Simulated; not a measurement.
TaCo₃ from its elements: all-electron against pseudopotential results

```yaml
crystal:
  lattice:
    - [3.63568, 0.00000, 0.00000]
    - [0.00000, 3.63568, 0.00000]
    - [0.00000, 0.00000, 3.63568]
  atoms:
    - { symbol: Ta, position: [0.00000, 0.00000, 0.00000] }
    - { symbol: Co, position: [0.00000, 0.50000, 0.50000] }
    - { symbol: Co, position: [0.50000, 0.00000, 0.50000] }
    - { symbol: Co, position: [0.50000, 0.50000, 0.00000] }
```

The cell comes from a relaxation on PAW files under the same functional, begun from a database entry that needn't be the ground state.

All numbers are PBE results (scalar-relativistic) from the program, with a Γ-centred 10×10×10 k mesh, Fermi–Dirac smearing of 0.05 eV, spin-polarised from start moments Co2 2, Co3 2, Co4 2 μB. Methods: LAPW: all electrons, basis error target 0.5 meV/atom; PAW: frozen-core files, cutoff 420 eV.

The elements are taken as Co hcp, Ta bcc, each relaxed on PAW files under the same functional and computed by the same method as the compound; zero-point and thermal terms are left out.

The start moments died away, and the runs ended non-magnetic. Spin–orbit coupling is left out, which matters for the heavy atoms.

(1) Give the formation energy by each method, with the residual pressure at this cell and the LAPW gap.

(2) Give the LAPW value for one formula unit in kJ/mol.

Results:

(1) 

| method | ΔE(formation) (eV/atom) | P at this cell (GPa) | gap (eV) |
| --- | --- | --- | --- |
| LAPW | -0.237 | 0.04 | 0.00 |
| PAW | -0.240 | 0.01 | – |

(2) -0.237 eV/atom × 4 atoms × 96.485 kJ/(mol·eV) = -91.5 kJ/mol, at zero temperature and without zero-point motion.

Timing: of two timed runs behind this (inputs of 4 atoms), the shorter took 46 s of wall time and the longer 3.3 min, on 2 threads of Arm Neoverse V1. Launch command: `dft run input.yaml --threads 2 --pin off --max-ram 6144MiB --backend cpu --events-out ev --progress --plain --runs-dir out`. The hosts were shared with other jobs. The program was a development build.
